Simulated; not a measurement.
Stability checks on a candidate for CrSi₆Mo₂

It was reached by relaxing an invented guess, and it needn't be the stable form of this composition.

The calculation used DFT PBE, scalar-relativistic, plane waves, PAW. The final run on the 9-atom cell used 420 eV, a Γ-centred 10×10×10 mesh, 0.10 eV smearing and no spin polarisation.

```cif
data_structure
_symmetry_space_group_name_H-M 'Fmmm'
_symmetry_Int_Tables_number 69
_cell_length_a 4.4993
_cell_length_b 7.7765
_cell_length_c 13.4714
_cell_angle_alpha 90.000
_cell_angle_beta 90.000
_cell_angle_gamma 90.000
_cell_volume 471.35
loop_
_atom_site_label
_atom_site_type_symbol
_atom_site_symmetry_multiplicity
_atom_site_Wyckoff_symbol
_atom_site_fract_x
_atom_site_fract_y
_atom_site_fract_z
_atom_site_occupancy
Cr1 Cr 4 b 0.50000 0.00000 0.00000 1
Si1 Si 16 m 0.00000 0.83611 0.33602 1
Si2 Si 8 h 0.50000 0.33485 0.00000 1
Mo1 Mo 8 i 0.50000 0.00000 0.33399 1
```

Formation energies are uncorrected and refer to the elements' standard structures at the same level.

Task: These tests were run: energy against the elements; random kick, then relaxation without symmetry; phonons at Γ. What do they show?

Result:

| test | result |
| --- | --- |
| energy against the elements | −0.43 eV/atom |
| random kick, then relaxation without symmetry | returns |
| phonons at Γ | lowest optical mode 174 cm⁻¹ |

It fails none of these tests. Whether a mixture of other phases lies lower isn't tested here. Phonons away from Γ weren't computed.

Trial moments died out on the coarse mesh, so the last step has no spin; another magnetic start might hold. The kick test ran on a coarse mesh. The run for the phonons used a 10×10×10 k mesh and Fermi–Dirac smearing of 0.15 eV.

Wall-clock times, where recorded: PBE single point (9 atoms), 17 s; PBE cell relaxation (2 runs, 9 atoms), 66 s to 1.7 min each; PBE phonon run, 15 min. They ran on 4 threads of Intel Xeon at 2.7 GHz. Launch command: `dft run input.yaml --threads 4 --pin off --max-ram 8192MiB --backend cpu --events-out ev --progress --plain --runs-dir out`. This isn't a like-for-like benchmark. The hosts were shared, and the program was a development build.
